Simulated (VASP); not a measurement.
## From an unnamed-code input to VASP: RbCl (strained rocksalt)

Unnamed-code input

```yaml
crystal:
  lattice:
    - [0.0, 3.1405221776, 3.1405221776]
    - [3.1405221776, 0.0, 3.1405221776]
    - [3.1405221776, 3.1405221776, 0.0]
  atoms:
    - { symbol: Rb, position: [0.0, 0.0, 0.0] }
    - { symbol: Cl, position: [0.5, 0.5, 0.5] }
kpoints:
  mp_grid: { grid: [6, 6, 6] }
  band_path:
    path:
      - [0.0, 0.0, 0.0]
      - [0.5, 0.0, 0.5]
      - [0.625, 0.25, 0.625]
      - [0.375, 0.375, 0.75]
      - [0.5, 0.5, 0.5]
      - [0.5, 0.25, 0.75]
    npoints: 1
hamiltonian:
  xc: r2scan
scf:
  occupations: { method: fixed }
  n_extra_bands: 4
output:
  forces: true
  stress: true
  eigenvalues: true
```

Write VASP inputs for this cell and level of theory.



INCAR

```
LREAL = .FALSE.
LWAVE = .FALSE.
ISMEAR = 0
SIGMA = 0.01
ENCUT = 520
NSW = 0
NBANDS = 15
NELM = 120
IBRION = -1
LCHARG = .FALSE.
ISIF = 2
PREC = Accurate
EDIFF = 1E-7
ALGO = Normal
LASPH = .TRUE.
METAGGA = R2SCAN
```

KPOINTS

```
KPOINTS created by Atomic Simulation Environment
0
Gamma
6 6 6
0 0 0
```

KPOINTS_OPT

```
special points
6
Reciprocal
0.0000000000 0.0000000000 0.0000000000 1
0.5000000000 0.0000000000 0.5000000000 1
0.6250000000 0.2500000000 0.6250000000 1
0.3750000000 0.3750000000 0.7500000000 1
0.5000000000 0.5000000000 0.5000000000 1
0.5000000000 0.2500000000 0.7500000000 1
```

POSCAR

```
Rb Cl
 1.0000000000000000
     0.0000000000000000    3.1405221775999999    3.1405221775999999
     3.1405221775999999    0.0000000000000000    3.1405221775999999
     3.1405221775999999    3.1405221775999999    0.0000000000000000
 Rb  Cl
   1   1
Cartesian
  0.0000000000000000  0.0000000000000000  0.0000000000000000
  3.1405221775999999  3.1405221775999999  3.1405221775999999
```

VASP ran with the recommended PBE PAW datasets (16 valence electrons in the cell). Other inputs would serve too.

```
                           unnamed     VASP
gap between bands v and c  6.10 eV  6.10 eV
         least direct gap  6.10 eV  6.10 eV
                 pressure  3.8 GPa  3.9 GPa
```

Datasets and cutoffs are each program's own. VASP's cell holds 16 valence electrons and the unnamed code's 16. The unnamed code's stress includes a Pulay correction; VASP's doesn't.

The r2SCAN single point behind this (2 atoms in its input) took 53 s of wall time on one MPI rank of Intel Xeon Platinum 8488C. The command was `mpirun -np 1 vasp_std`. The host was shared, so the time is rough.
